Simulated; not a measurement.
# KLaSe₂ in the NaFeO2-type structure

Level of theory: DFT, PBE, scalar-relativistic, no spin polarisation; plane waves to 420 eV with PAW datasets, 10×10×10 k-mesh, Gaussian smearing of 0.05 eV; PAW files: the program's generated set soft_2.

```xyz
4
Lattice="2.2253 1.2848 7.6734 -2.2253 1.2848 7.6734 0.0000 -2.5696 7.6734" Properties=species:S:1:pos:R:3 pbc="T T T"
K     0.0000    0.0000   11.5101
La    0.0000    0.0000    0.0000
Se    0.0000    0.0000    6.0521
Se    0.0000    0.0000   16.9681
```

The cell came from substitution into a structure type; whether the compound takes it is for experiment to say.

The geometry was relaxed with PBE and stays fixed; the gap of the first row includes a band path, the others are on their meshes. A negative pressure means that the level wants a smaller cell.

```
level    k-mesh  gap (eV)  P (GPa)  f electrons (Löwdin)  rough cost (core-min)
  PBE  10×10×10      2.32      0.0                  0.24                      –
```

**Question.** And under LDA (10×10×10): gap, pressure?

**Answer.** Gap 2.19 eV, pressure -3.2 GPa; cost roughly 30 core-seconds.

**Question.** Give the gap and the pressure for r²SCAN (10×10×10, 500 eV).

**Answer.** Gap 2.68 eV, pressure -0.4 GPa; cost of the order of 80 core-seconds.

**Question.** What do the gap and the pressure become under PBEsol (10×10×10)?

**Answer.** Gap 2.23 eV, pressure -1.8 GPa; cost of the order of 40 core-seconds.

**Question.** What do the gap and the pressure become under PBE with spin–orbit coupling (10×10×10)?

**Answer.** Gap 2.19 eV, pressure 0.0 GPa; cost of the order of 5 core-minutes.

**Question.** And under HSE06 (4×4×4): gap, pressure?

**Answer.** Gap 3.06 eV, pressure -0.4 GPa; cost roughly 2.4 core-minutes.

**Reading the ladder.**

To first order a pressure P at this geometry moves the equilibrium volume by ΔV/V ≈ P/B0, with B0 = 31 GPa from PBE's equation of state: r²SCAN −0.36/30.9 = −1.2 %, about 32.5 Å³/atom; PBEsol −1.83/30.9 = −5.9 %, about 31.0 Å³/atom; LDA −3.22/30.9 = −10.4 %, about 29.5 Å³/atom; HSE06 −0.41/30.9 = −1.3 %, about 32.5 Å³/atom (from 32.91). These are estimates, not relaxations, and those over 6 % overshoot where the cell shrinks, since it stiffens.

The pressures rise from LDA over PBEsol to PBE. The gradient terms favour an uneven density and so weaken the binding; PBEsol's are smaller than PBE's, and LDA has none.

Spin–orbit coupling narrows the gap on the mesh by 0.13 eV: it mixes and splits the levels near the band edges, and the outer parts move into the gap.

HSE06 widens the gap from 2.32 to 3.06 eV (meshes differ): its quarter of short-range exact exchange removes part of the self-interaction that holds occupied states too high in PBE.

Kohn–Sham gaps of semilocal functionals lie under measured ones, often by a third or more.

The hybrid's mesh is coarser. The hybrid's pressure is less tightly converged. Pressures are a third of the stress tensor's trace; costs are rough, on shared cores (Arm Neoverse V2).
